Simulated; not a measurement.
**GdIn3 in the AuCu3-type structure**

Computed with an electronic-structure code (plane waves, PAW, 420 eV cutoff): PBE+U (U_eff = 6 eV on Gd 4f), scalar-relativistic, collinear spin, Γ-centred 4×4×4 mesh, 0.05 eV Gaussian smearing; PAW files: the program's generated set soft_2.

```
CELL_PARAMETERS angstrom
4.67837 0.00000 0.00000
0.00000 4.67837 0.00000
0.00000 0.00000 4.67837
ATOMIC_POSITIONS crystal
Gd 0.00000 0.00000 0.00000
In 0.00000 0.50000 0.50000
In 0.50000 0.50000 0.00000
In 0.50000 0.00000 0.50000
```

The cell came from substitution into a structure type; no database entry of this phase was matched, which doesn't show that none exists.

Starting moments: Gd 7.9 μB on each such atom, all parallel.

The open shells were started in several ways at this geometry:
- carried from the relaxation
- from atoms, symmetry kept, no search for lower states
- from atoms, default search
- from atoms, wider search

(1) Do they end in different states?

Answer:

(1) No. All 4 end within 0.5 meV/atom, with a gap of zero (metallic), spin moments Gd 7.16 μB and occupations Gd1 up: 1.00 1.00 1.00 1.00 1.00 1.00 1.00; Gd1 down: 0.00 0.00 0.00 0.00 0.00 0.00 0.00.

These numbers lack spin–orbit coupling. Site moments are of spin, integrated over atomic spheres. The k-mesh is coarse, so small energy differences aren't converged.

Run times: 5 of the runs behind this (inputs of 4 to 8 atoms) needed 3.5 s to 4.9 min of wall time each (median 5 s), on 2 threads of Arm Neoverse V2. Launch command: `dft run input.yaml --threads 2 --pin off --max-ram 2662MiB --backend cpu --events-out ev --progress --plain --runs-dir out`. The hosts were shared, and the program was a development build.
